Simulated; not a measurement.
Level of theory: DFT PBE, scalar-relativistic, plane waves, PAW. Several structures of BiMo3 from a search were relaxed, and the powder pattern of one of them was computed from 10° to 70° in 2θ (λ = 1.5406 Å).

Cu Kα1 powder pattern (kinematic, no thermal factors).
```json
{"2θ (°)": "11.96", "relative intensity": "3"}
{"2θ (°)": "24.06", "relative intensity": "7"}
{"2θ (°)": "28.06", "relative intensity": "5"}
{"2θ (°)": "30.60", "relative intensity": "20"}
{"2θ (°)": "36.44", "relative intensity": "8"}
{"2θ (°)": "37.29", "relative intensity": "100"}
{"2θ (°)": "40.11", "relative intensity": "46"}
{"2θ (°)": "42.00", "relative intensity": "1"}
{"2θ (°)": "47.31", "relative intensity": "5"}
{"2θ (°)": "49.27", "relative intensity": "8"}
{"2θ (°)": "55.29", "relative intensity": "10"}
{"2θ (°)": "57.66", "relative intensity": "7"}
{"2θ (°)": "58.01", "relative intensity": "16"}
{"2θ (°)": "63.72", "relative intensity": "2"}
{"2θ (°)": "65.33", "relative intensity": "13"}
{"2θ (°)": "65.66", "relative intensity": "1"}
{"2θ (°)": "67.02", "relative intensity": "5"}
```

Question: Which structure gives it?
A.

```cif
data_structure
_symmetry_space_group_name_H-M 'P4/mmm'
_symmetry_Int_Tables_number 123
_cell_length_a 3.1770
_cell_length_b 3.1770
_cell_length_c 7.3919
_cell_angle_alpha 90.000
_cell_angle_beta 90.000
_cell_angle_gamma 90.000
_cell_volume 74.61
loop_
_atom_site_label
_atom_site_type_symbol
_atom_site_symmetry_multiplicity
_atom_site_Wyckoff_symbol
_atom_site_fract_x
_atom_site_fract_y
_atom_site_fract_z
_atom_site_occupancy
Bi1 Bi 1 b 0.00000 0.00000 0.50000 1
Mo1 Mo 2 h 0.50000 0.50000 0.79508 1
Mo2 Mo 1 a 0.00000 0.00000 0.00000 1
```

B.

```cif
data_structure
_symmetry_space_group_name_H-M 'Pmmm'
_symmetry_Int_Tables_number 47
_cell_length_a 3.1301
_cell_length_b 4.1320
_cell_length_c 5.8027
_cell_angle_alpha 90.000
_cell_angle_beta 90.000
_cell_angle_gamma 90.000
_cell_volume 75.05
loop_
_atom_site_label
_atom_site_type_symbol
_atom_site_symmetry_multiplicity
_atom_site_Wyckoff_symbol
_atom_site_fract_x
_atom_site_fract_y
_atom_site_fract_z
_atom_site_occupancy
Bi1 Bi 1 a 0.00000 0.00000 0.00000 1
Mo1 Mo 1 c 0.00000 0.00000 0.50000 1
Mo2 Mo 2 t 0.50000 0.50000 0.69785 1
```

C.

```cif
data_structure
_symmetry_space_group_name_H-M 'P6_3/mmc'
_symmetry_Int_Tables_number 194
_cell_length_a 6.2542
_cell_length_b 6.2542
_cell_length_c 4.5347
_cell_angle_alpha 90.000
_cell_angle_beta 90.000
_cell_angle_gamma 120.000
_cell_volume 153.61
loop_
_atom_site_label
_atom_site_type_symbol
_atom_site_symmetry_multiplicity
_atom_site_Wyckoff_symbol
_atom_site_fract_x
_atom_site_fract_y
_atom_site_fract_z
_atom_site_occupancy
Bi1 Bi 2 c 0.33333 0.66667 0.25000 1
Mo1 Mo 6 h 0.85981 0.14019 0.25000 1
```

Answer: A. Its strongest line, at 2θ = 37.29°, has d = λ/(2 sin θ) = 2.409 Å and is the (1 0 2) reflection of the conventional P4/mmm cell with a = 3.177 Å, c = 7.392 Å. The others have their strongest lines at 36.0° (Pmmm); 38.7° (P6_3/mmc). In energy it is the lowest of those shown.

These are computed cells and needn't be stable.

Cost: 3 of the runs behind this (PBE cell relaxation; inputs of 4 to 8 atoms) took 2.1 to 3.1 min of wall time each, on one thread of Intel Xeon at 2.7 GHz. Launch command: `dft run input.yaml --threads 1 --pin off --max-ram 2560MiB --backend cpu --events-out ev --progress --plain --runs-dir out`. The hosts were shared, so the times are rough. The program was a development build.
